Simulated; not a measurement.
## La3Si2S8I: Field gradients at the nuclei

The cell is a refined structure from the COD, its atoms then relaxed with PBE in this cell.

```
La Si S I
1.0
     8.05500   -3.95875    0.00000
     8.05500    3.95875    0.00000
    -1.50996    0.00000   10.82621
La Si S I
6 4 16 2
Cartesian
  2.1599 0.9566 7.3652
  11.6851 0.9566 8.8741
  12.4401 -0.9566 3.4610
  2.9149 -0.9566 1.9521
  6.9225 0.7424 8.1197
  7.6775 -0.7424 2.7066
  10.5845 -0.2929 0.3281
  4.7705 -0.2929 5.0850
  4.0155 0.2929 10.4981
  9.8295 0.2929 5.7412
  10.1664 -1.9310 1.6034
  5.1886 -1.9310 3.8097
  4.4336 1.9310 9.2228
  9.4115 1.9310 7.0166
  12.4604 0.5461 0.9272
  2.8946 0.5461 4.4859
  2.1396 -0.5461 9.8990
  11.7055 -0.5461 6.3403
  9.0899 1.2094 0.4751
  6.2651 1.2094 4.9380
  5.5101 -1.2094 10.3511
  8.3349 -1.2094 5.8882
  9.2030 -0.8038 9.0989
  4.6421 -0.8038 7.1405
  5.3970 0.8038 1.7273
  9.9580 0.8038 3.6858
  7.6775 3.8509 2.7066
  6.9225 -3.8509 8.1197
```

Atom numbers follow the list; atoms alike are taken as one site, whose name carries the number of the first.

Computed with an electronic-structure code: DFT, r2SCAN, plane waves and PAW, scalar-relativistic, 500 eV cutoff, Γ-centred 4×4×3 k-points, Fermi–Dirac smearing 0.02 eV.

C_Q = eQV_zz/h, which is 24.18 MHz for Q = 1 b and V_zz = 10²¹ V/m²; η = (V_xx − V_yy)/V_zz. Directions are in the Cartesian axes of the cell vectors above, for the atom listed; none is given where the gradient is under 0.02 or η is above 0.95.

Problem. Which values are expected at the nuclei?

Solution. 

| site | first atom | first shell | V_zz (10²¹ V/m²) | η | direction of V_zz (x, y, z) |
| --- | --- | --- | --- | --- | --- |
| La1 | 1 | 8 S at 2.95–3.11 Å, 1 I at 3.48 Å | -6.81 | 0.92 | 0.29 -0.64 0.71 |
| La5 | 5 | 8 S at 2.92–3.28 Å, 1 I at 3.32 Å | -11.01 | 0.39 | 0.99 0.00 -0.13 |
| Si | 7 | 4 S at 2.12–2.14 Å | -0.87 | 0.48 | -0.47 0.85 -0.24 |
| S11 | 11 | 1 Si at 2.12 Å; also 3 La at 2.97–3.11 Å | 9.76 | 0.16 | 0.17 0.76 -0.63 |
| S15 | 15 | 1 Si at 2.14 Å; also 3 La at 2.95–3.05 Å | 8.22 | 0.32 | 0.87 0.40 0.29 |
| S19 | 19 | 1 Si at 2.12 Å; also 3 La at 2.99–3.28 Å | 9.39 | 0.22 | -0.67 0.74 0.03 |
| S23 | 23 | 1 Si at 2.12 Å; also 3 La at 2.92–3.05 Å | 9.12 | 0.15 | -0.06 0.21 0.98 |
| I | 27 | 3 La at 3.32–3.48 Å | -18.92 | 0.41 | 0.18 0.00 0.98 |

At S11, S15, S19 and S23 V_zz points along its bond to Si (within 4°) in each case. At I V_zz stands upright on the plane through its three neighbours (within 3°).

The largest force is 0.3 eV/Å, so the atoms aren't at the calculated equilibrium and relaxing them would move these values. Without spin–orbit coupling the gradients at and beside I can be off by some per cent, at some sites by more. With these PAW files V_zz is typically within 2 to 3 % of all-electron values, but misses above 10 % occur on I.

The run took 5.4 min of wall time (5.4 min of CPU time) and 2.8 GiB at its peak, on 1 thread of Intel Xeon Platinum 8488C (Sapphire Rapids) (x86_64; 4 cores open to the job, memory cap 3.0 GiB, no GPU), a shared host with a load of 0.8 a core.
